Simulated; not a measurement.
The calculation used DFT PBE, scalar-relativistic, plane waves, PAW. All cells share a 420 eV cutoff and Γ-centred k meshes spaced at most about 0.3 Å⁻¹ (about 0.25 or finer for metals, 2π included). Spin is collinear.

Temperature and zero-point effects are left out.

**Question.** Order these relaxed structures of Al3CrN4 by energy, lowest first, with the energy over the lowest of them.
A.
(parallel moments up to 2.2 μB)
```
Al Cr N
1.0
     4.43618    0.00000    0.00000
     0.00000    4.43618    0.00000
     0.00000    0.00000    4.43618
Al Cr N
3 1 4
Direct
  0.00000 0.50000 0.50000
  0.50000 0.00000 0.50000
  0.50000 0.50000 0.00000
  0.00000 0.00000 0.00000
  0.25430 0.25430 0.74570
  0.25430 0.74570 0.25430
  0.74570 0.25430 0.25430
  0.74570 0.74570 0.74570
```

B.
(parallel moments up to 2.3 μB)
```
Al Cr N
1.0
     2.90199    0.00000    0.00000
     0.00000    2.90199    0.00000
     0.00000    0.00000    8.19624
Al Cr N
3 1 4
Cartesian
  0.0000 0.0000 0.0000
  1.4510 1.4510 2.0407
  1.4510 1.4510 6.1556
  0.0000 0.0000 4.0981
  0.0000 0.0000 2.0184
  1.4510 1.4510 4.0981
  0.0000 0.0000 6.1779
  1.4510 1.4510 0.0000
```

**Answer.** B (0 meV/atom), A (16 meV/atom). Forms: B P4/mmm; A P-43m. Counting N atoms around Al and Cr (those within 1.25 times the shortest such distance or 1.15 times the sum of covalent radii, 1.27 where that leaves under three): B has Al 6, Cr 6; A has Al 4, Cr 4. Both come from invented guesses.

The k mesh leaves some 4 meV/atom of noise in the energy of each metallic cell. The magnetic state reached may not be the lowest. Cells relaxed within their symmetry can be saddle points. Some structure types and database cells were kept out of the candidates from the start, so a known form may be missing.
